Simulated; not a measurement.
Level of theory: DFT PBE, scalar-relativistic, plane waves, PAW. Settings: cutoff 420 eV, Γ-centred meshes spaced at most about 0.3 Å⁻¹, and about 0.25 Å⁻¹ or finer for metals (2π included), Gaussian smearing. Cells run with spin keep no moment; the others have no spin polarisation.

All energies are static (0 K, no zero-point motion).

Two relaxed structures of Sc3Ti4O:

A.

```
Sc Ti O
1.0
    -1.67936    1.67936   12.41487
     1.67936   -1.67936   12.41487
     1.67936    1.67936  -12.41487
Sc Ti O
3 4 1
Direct
  0.41159 0.41159 0.00000
  0.58841 0.58841 0.00000
  0.00000 0.00000 0.00000
  0.16298 0.16298 0.00000
  0.83702 0.83702 0.00000
  0.72191 0.72191 0.00000
  0.27809 0.27809 0.00000
  0.50000 0.50000 0.00000
```

B.

```
Sc Ti O
1.0
     3.05460    0.00000    0.00000
    -1.52730    2.64536    0.00000
     0.00000    0.00000   17.64016
Sc Ti O
3 4 1
Direct
  0.66667 0.33333 0.65796
  0.33333 0.66667 0.34204
  0.00000 0.00000 0.50000
  0.66667 0.33333 0.92940
  0.33333 0.66667 0.07060
  0.33333 0.66667 0.80149
  0.66667 0.33333 0.19851
  0.00000 0.00000 0.00000
```

Question: Which would you expect to be lower, and how large is the difference?

Answer: A is lower, by 83 meV/atom. A has space group I4/mmm (No. 139), 17.5 Å³/atom and no gap on its mesh; B has space group P-3m1 (No. 164), 17.8 Å³/atom and no gap. In A, around Sc on a site of symmetry 4mm lie 1 O at 2.20 Å, 4 Ti at 3.01 Å, 8 Sc at 3.23–3.36 Å and 1 Ti at 3.31 Å; around Ti on its first site lie 5 Ti at 2.79–2.86 Å, 4 Sc at 3.01 Å and 4 Ti at 3.36 Å; O is surrounded by 2 Sc at 2.20 Å and 4 Sc at 2.37 Å; 2 more sites not described. In B, around Sc on a site of symmetry 3m lie 6 Sc at 3.05 Å, 3 Ti at 3.09 Å and 3 Sc at 3.30 Å; Ti on its first site has 3 O at 2.16 Å, 3 Ti at 2.86 Å and 9 Ti at 3.05 Å; O is surrounded by 6 Ti at 2.16 Å; 2 more sites not described. Both come from invented guesses.

A magnetic state wasn't ruled out in cells without spin, among them P-3m1. Cells relaxed within their symmetry can be saddle points.
